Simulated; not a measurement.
# Structure optimisation: ytterbium, hcp

The calculation used an electronic-structure code, DFT, RPBE, plane waves (420 eV) with PAW, scalar-relativistic. (PAW data from PBE, frozen cores regenerated.)

k-point mesh 9×9×5, Fermi-Dirac smearing 0.1 eV, no spin polarisation. Cell and atoms relax.

Starting structure:

```
CELL_PARAMETERS angstrom
3.87932 0.00000 0.00000
-1.93966 3.35959 0.00000
0.00000 0.00000 6.33494
ATOMIC_POSITIONS crystal
Yb 0.33333 0.66667 0.25000
Yb 0.66667 0.33333 0.75000
```

Problem. The pressure at the start is -0.9 GPa. By how much does the volume change?

Solution. From 41.28 to 38.83 Å³ per atom, -5.9 %. The final cell has a = 3.791 Å, c = 6.240 Å (c/a = 1.646).

Problem. How much energy does the relaxation gain?

Solution. 7.2 meV per atom.

Path of the relaxation (the plane waves are chosen anew near the end, which can shift the energy a little):

```json
{"step": "0", "E − E(final) (meV/atom)": "7.17", "V (Å³/atom)": "41.281", "P (GPa)": "-0.86", "max force (eV/Å)": "0.000"}
{"step": "1", "E − E(final) (meV/atom)": "2.51", "V (Å³/atom)": "40.313", "P (GPa)": "-0.55", "max force (eV/Å)": "0.000"}
{"step": "2", "E − E(final) (meV/atom)": "-0.57", "V (Å³/atom)": "38.727", "P (GPa)": "0.05", "max force (eV/Å)": "0.000"}
{"step": "3", "E − E(final) (meV/atom)": "-0.56", "V (Å³/atom)": "38.833", "P (GPa)": "0.00", "max force (eV/Å)": "0.000"}
{"step": "4", "E − E(final) (meV/atom)": "0.00", "V (Å³/atom)": "38.833", "P (GPa)": "-0.01", "max force (eV/Å)": "0.000"}
```

Run time: the RPBE relaxation behind this (2 atoms in its input) took 8.9 s of wall time on 2 threads of Intel Xeon Platinum 8488C (Sapphire Rapids). The host was shared, and the program was a development build.
